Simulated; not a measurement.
## antifluorite-structured Th₂S

The computed numbers are results of PBE, scalar-relativistic (no spin polarisation) in a plane-wave PAW code at 420 eV, Γ-centred 6×6×6 mesh, 0.05 eV Gaussian smearing. The datasets are the program's generated set soft_2.

```cif
data_structure
_symmetry_space_group_name_H-M 'P 1'
_symmetry_Int_Tables_number 1
_cell_length_a 4.8913
_cell_length_b 9.7826
_cell_length_c 4.8913
_cell_angle_alpha 60.000
_cell_angle_beta 60.000
_cell_angle_gamma 60.000
_cell_volume 165.49
loop_
_atom_site_label
_atom_site_type_symbol
_atom_site_fract_x
_atom_site_fract_y
_atom_site_fract_z
_atom_site_occupancy
Th1 Th 0.25000 0.12500 0.25000 1
Th2 Th 0.75000 0.37500 0.75000 1
S1 S 0.00000 0.00000 0.00000 1
Th3 Th 0.25000 0.62500 0.25000 1
Th4 Th 0.75000 0.87500 0.75000 1
S2 S 0.00000 0.50000 0.00000 1
```

The start was a prototype's sites filled with these elements, not a measured cell.

The cell above (space group Fm-3m at a tolerance of 0.05 Å) comes from a relaxation within its symmetry on a finer mesh. All atoms were then moved at random (spread 0.05 Å) and the cell was relaxed without symmetry at fixed volume.

Q: What does it relax into?

A: It doesn't stay. The energy falls by 445.3 meV/atom and the symmetry goes from Fm-3m to R-3m (No. 166, tolerance 0.05 Å). It stays metallic.

The relaxed cell:

```
CELL_PARAMETERS angstrom
-0.00024 2.62186 2.62170
9.77188 -4.52925 9.77216
2.62174 2.62204 -0.00042
ATOMIC_POSITIONS crystal
Th 0.23621 0.14037 0.24612
Th 0.75601 0.36063 0.76595
S 0.99610 0.00050 0.00602
Th 0.23622 0.64037 0.24609
Th 0.75599 0.86063 0.76594
S 0.99613 0.50050 0.00601
```

Conventional cell at that tolerance: a = 3.71 Å, b = 3.71 Å, c = 20.85 Å, α = 90.00°, β = 90.00°, γ = 120.00°.

Scalar-relativistic only: spin–orbit splittings of the heavy atoms' levels are missing. The k-mesh is coarse, so small energy differences aren't converged.

Wall-clock times with 6 atoms in the input, where recorded: PBE single point, 14 s; PBE fixed-volume relaxation, 45 min. They ran on 2 threads (processor not recorded). The times give a sense of scale, and aren't a controlled comparison. The program was a development build.
